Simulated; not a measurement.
## Polymorphs of IrRh5

Computed with an electronic-structure code, DFT PBE, scalar-relativistic, plane waves, PAW. Settings: cutoff 420 eV, Γ-centred meshes spaced at most about 0.3 Å⁻¹, and about 0.25 Å⁻¹ or finer for metals (2π included), Gaussian smearing. No spin polarisation.

Energies over the elements count from the elements' standard structures at the same level, with no fitted energy shifts.

These are static total energies at zero pressure. Larger cells and other orderings weren't all tried, so the list isn't exhaustive. The k mesh leaves some 4 meV/atom of noise in the energy of each metallic cell. These runs have no spin–orbit coupling, which can matter for Ir.

Invented guesses were relaxed alike, and ends that match in structure were merged. ΔE counts from the first row. Coordination counts all near atoms (those within 1.25 times the shortest distance at each site). The ends were matched against large subsets of the Crystallography Open Database and the Materials Project, so a missing match doesn't prove that a structure is unreported.

| # | reached from | type and space group | atoms | Å³/atom | coordination | ΔE (meV/atom) | gap on mesh (eV) | in databases | checks |
| --- | --- | --- | --- | --- | --- | --- | --- | --- | --- |
| 1 | Ir and Rh ordered on fcc sites | P4/mmm (No. 123) | 6 | 14.1 | Ir 12, Rh 12 | 0 | 0.00 | no match | no imaginary mode at Γ (other wave vectors untested) |
| 2 | Ir and Rh ordered on hcp sites | P-62m (No. 189) | 6 | 14.2 | Ir 12, Rh 12 | 36 | 0.00 | no match | - |
| 3 | Ir and Rh ordered on hcp sites | P-6m2 (No. 187) | 6 | 14.2 | Ir 12, Rh 12 | 41 | 0.00 | no match | - |

The lowest: Space group P4/mmm (No. 123), tetragonal, a = 2.714 Å, c = 11.506 Å. Ir is surrounded by 8 Rh at 2.71 Å and 4 Ir at 2.71 Å; Rh on a site of symmetry 4mm is surrounded by 12 Rh at 2.70–2.73 Å; Rh on a second site of symmetry 4mm has 4 Ir at 2.71 Å and 8 Rh at 2.71–2.73 Å; Rh on a site of symmetry 4/mmm has 12 Rh at 2.70–2.71 Å. Its energy over the elements is −0.01 eV/atom. The formation energy is too near zero to say whether this cell lies below the elements. An observed structure of this formula, if there is one, may be missing.

```
Ir Rh
1.0
     2.71357    0.00000    0.00000
     0.00000    2.71357    0.00000
     0.00000    0.00000   11.50638
Ir Rh
1 5
Direct
  0.00000 0.00000 0.00000
  0.00000 0.00000 0.66546
  0.50000 0.50000 0.83398
  0.50000 0.50000 0.16601
  0.00000 0.00000 0.33454
  0.50000 0.50000 0.50000
```

The second: Space group P-62m (No. 189), hexagonal, a = 4.722 Å, c = 4.401 Å. Around Ir lie 12 Rh at 2.70–2.73 Å; around Rh on a site of symmetry -6 lie 9 Rh at 2.71–2.73 Å and 3 Ir at 2.73 Å; Rh on a site of symmetry m2m has 2 Ir at 2.70 Å and 10 Rh at 2.71–2.74 Å. Counting all near atoms, the first and the second both have Ir 12, Rh 12. Shaken at random and relaxed again, row 1 came back. Cells without such a test can be saddle points.

```
CELL_PARAMETERS angstrom
4.72179 0.00000 0.00000
-2.36089 4.08919 0.00000
0.00000 0.00000 4.40082
ATOMIC_POSITIONS crystal
Ir 0.00000 0.00000 0.00000
Rh 0.66667 0.33333 0.00000
Rh 0.33333 0.66667 0.00000
Rh 0.33080 0.00000 0.50000
Rh 0.00000 0.33080 0.50000
Rh 0.66920 0.66920 0.50000
```

Some structure types and database cells were kept out of the candidates from the start, so a known form may be missing.
